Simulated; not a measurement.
The calculation used an electronic-structure code, DFT PBE, scalar-relativistic, plane waves, PAW. All cells share a 420 eV cutoff and Γ-centred k meshes spaced at most about 0.3 Å⁻¹ (about 0.25 or finer for metals, 2π included). No spin polarisation.

Temperature and zero-point effects are left out.

Question: Order these relaxed structures of Al₃Cu₂ by energy, lowest first, with the energy over the lowest of them.
A.

```
Al Cu
1.0
     6.17352    0.00000    0.00000
     0.00000    6.17352    0.00000
     0.00000    0.00000    3.74578
Al Cu
6 4
Direct
  0.00000 0.00000 0.00000
  0.89486 0.69374 0.50000
  0.10514 0.30625 0.50000
  0.30625 0.89486 0.50000
  0.69374 0.10514 0.50000
  0.50000 0.50000 0.50000
  0.20048 0.59929 0.00000
  0.40071 0.20048 0.00000
  0.59929 0.79952 0.00000
  0.79952 0.40071 0.00000
```

B.

```
Al Cu
1.0
     2.82698    0.00000    0.00000
    -1.41349    2.44824    0.00000
     0.00000    0.00000   20.80325
Al Cu
6 4
Direct
  0.33333 0.66667 0.05565
  0.33333 0.66667 0.25000
  0.33333 0.66667 0.44435
  0.66667 0.33333 0.75000
  0.66667 0.33333 0.94435
  0.66667 0.33333 0.55565
  0.33333 0.66667 0.65329
  0.33333 0.66667 0.84671
  0.66667 0.33333 0.15329
  0.66667 0.33333 0.34671
```

C.

```
Al Cu
1.0
     4.78278    0.00000    0.00000
    -2.39139    4.14201    0.00000
     0.00000    0.00000    3.96669
Al Cu
3 2
Direct
  0.32593 0.32593 0.00000
  0.67407 0.00000 0.00000
  0.00000 0.67407 0.00000
  0.33333 0.66667 0.50000
  0.66667 0.33333 0.50000
```

Answer: A (0 meV/atom), B (29 meV/atom), C (65 meV/atom). Forms: A P4/m; B P6_3/mmc; C P-62m. Counting all near atoms (those within 1.25 times the shortest distance at each site): A has Al 12, Cu 12; B has Al 12, Cu 12; C has Al 10, Cu 9. All come from invented guesses. The lowest form computed isn't among them: it has space group P-3m1 (No. 164), 15.0 Å³/atom, is reached from a Materials Project cell and lies 75 meV/atom below the best shown.

For metals, differences of a few meV/atom aren't resolved. Cells relaxed within their symmetry can be saddle points. Some candidate types were left out of the draw beforehand, so a known form may be missing.
